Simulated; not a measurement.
Computed with DFT PBE, scalar-relativistic, plane waves, PAW. Several structures of MgSn2N2 from a search were relaxed, and the powder pattern of one of them was computed from 10° to 70° in 2θ (λ = 1.5406 Å).

Cu Kα1 powder pattern (kinematic, no thermal factors).
```json
{"2θ (°)": "19.45", "relative intensity": "68"}
{"2θ (°)": "29.36", "relative intensity": "16"}
{"2θ (°)": "31.70", "relative intensity": "19"}
{"2θ (°)": "33.22", "relative intensity": "100"}
{"2θ (°)": "37.46", "relative intensity": "65"}
{"2θ (°)": "39.49", "relative intensity": "6"}
{"2θ (°)": "43.75", "relative intensity": "38"}
{"2θ (°)": "49.96", "relative intensity": "6"}
{"2θ (°)": "51.50", "relative intensity": "26"}
{"2θ (°)": "56.46", "relative intensity": "25"}
{"2θ (°)": "60.30", "relative intensity": "18"}
{"2θ (°)": "60.39", "relative intensity": "14"}
{"2θ (°)": "64.91", "relative intensity": "10"}
{"2θ (°)": "66.22", "relative intensity": "2"}
{"2θ (°)": "67.11", "relative intensity": "13"}
{"2θ (°)": "69.74", "relative intensity": "10"}
```

Question: Which structure gives it?
A.

Space group Ibam (No. 72). a = 6.165 Å, b = 9.682 Å, c = 5.994 Å, α = 90.00°, β = 90.00°, γ = 90.00°
```json
{"atom": "Mg", "site": "4a", "symmetry": "222", "x": "0.0000", "y": "0.0000", "z": "0.7500"}
{"atom": "Sn", "site": "8j", "symmetry": "..m", "x": "0.5486", "y": "0.8390", "z": "0.5000"}
{"atom": "N", "site": "8j", "symmetry": "..m", "x": "0.1118", "y": "0.8589", "z": "0.0000"}
```

B.

Space group P-3m1 (No. 164). a = 3.257 Å, b = 3.257 Å, c = 9.120 Å, α = 90.00°, β = 90.00°, γ = 120.00°
```
atom  site  symmetry       x       y       z
  Mg    1a      -3m. 0.0000  0.0000  0.0000
  Sn    2d       3m. 0.6667  0.3333  0.2876
   N    2d       3m. 0.3333  0.6667  0.1448
```

C.

Space group R-3m:H (No. 166). a = 3.255 Å, b = 3.255 Å, c = 29.088 Å, α = 90.00°, β = 90.00°, γ = 120.00°
| atom | site | symmetry | x | y | z |
| --- | --- | --- | --- | --- | --- |
| Mg | 3a | -3m | 0.0000 | 0.0000 | 0.0000 |
| Sn | 6c | 3m | 0.0000 | 0.0000 | 0.7569 |
| N | 6c | 3m | 0.6667 | 0.3333 | 0.7121 |

Answer: B. Its strongest line, at 2θ = 33.22°, has d = λ/(2 sin θ) = 2.695 Å and is the (1 0 1) reflection of the conventional P-3m1 cell with a = 3.257 Å, c = 9.120 Å. The others have their strongest lines at 18.3° (R-3m); 31.3° (Ibam). In energy it is the lowest of those shown, level with the next within the noise.

These are computed cells and needn't be stable.

Cost: 3 of the runs behind this (PBE cell relaxation; inputs of 5 to 10 atoms) needed 23 s to 2.5 min of wall time each, on one thread of Intel Xeon 6975P-C (Granite Rapids). Launch command: `dft run input.yaml --threads 1 --pin off --max-ram 2560MiB --backend cpu --events-out ev --progress --plain --runs-dir out`. The hosts were shared, and the program was a development build.
